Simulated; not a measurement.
**Energy, volume and coordination in Pd3PtSe4**

The calculation used DFT PBE, scalar-relativistic, plane waves, PAW. All cells share a 420 eV cutoff and Γ-centred k meshes spaced at most about 0.3 Å⁻¹ (about 0.25 or finer for metals, 2π included). No spin polarisation.

Temperature and zero-point effects are left out. Rows are sorted by volume; energies count from the lowest form computed. Coordination counts Se atoms around Pd and Pt (those within 1.25 times the shortest such distance or 1.15 times the sum of covalent radii).

```
row    form    source  atoms  coordination  V (Å³/atom)  gap on mesh (eV)  ΔE (meV/atom)
  1   Pm-3m  invented      8    Pd 6, Pt 6         18.5                 0            179
  2    Pmmm  invented      8    Pd 6, Pt 6         18.6                 0            159
  3  P4_2/m  invented     16    Pd 4, Pt 4         20.4                 0              4
  4  P4_2/m  invented     16    Pd 4, Pt 4         20.5                 0              0
  5    Cmmm  invented      8    Pd 4, Pt 4         22.5                 0             18
  6    Pmmm  invented      8    Pd 4, Pt 4         22.5                 0              ?
```

The cell of row 6:

```
Pd Pt Se
1.0
     3.72566    0.00000    0.00000
     0.00000    3.72691    0.00000
     0.00000    0.00000   12.93524
Pd Pt Se
3 1 4
Cartesian
  1.8628 1.8635 9.7067
  1.8628 1.8635 3.2285
  0.0000 0.0000 6.4676
  0.0000 0.0000 0.0000
  1.8628 0.0000 8.0830
  1.8628 0.0000 4.8523
  1.8628 0.0000 1.6028
  1.8628 0.0000 11.3324
```

Question: Estimate the missing energy, and say where the row ranks.

Answer: 18 meV/atom, which puts it level, within the accuracy, with row 5 and below row 2. Counting Se atoms around Pd and Pt, row 6 and the lowest form (row 4) both have Pd 4, Pt 4.

An observed structure of this formula, if there is one, may be missing.

For metals, differences of a few meV/atom aren't resolved. These runs have no spin–orbit coupling, which can matter for Pt. Cells relaxed within their symmetry can be saddle points. Some types were kept out of the candidates beforehand, so the set may lack a known form.
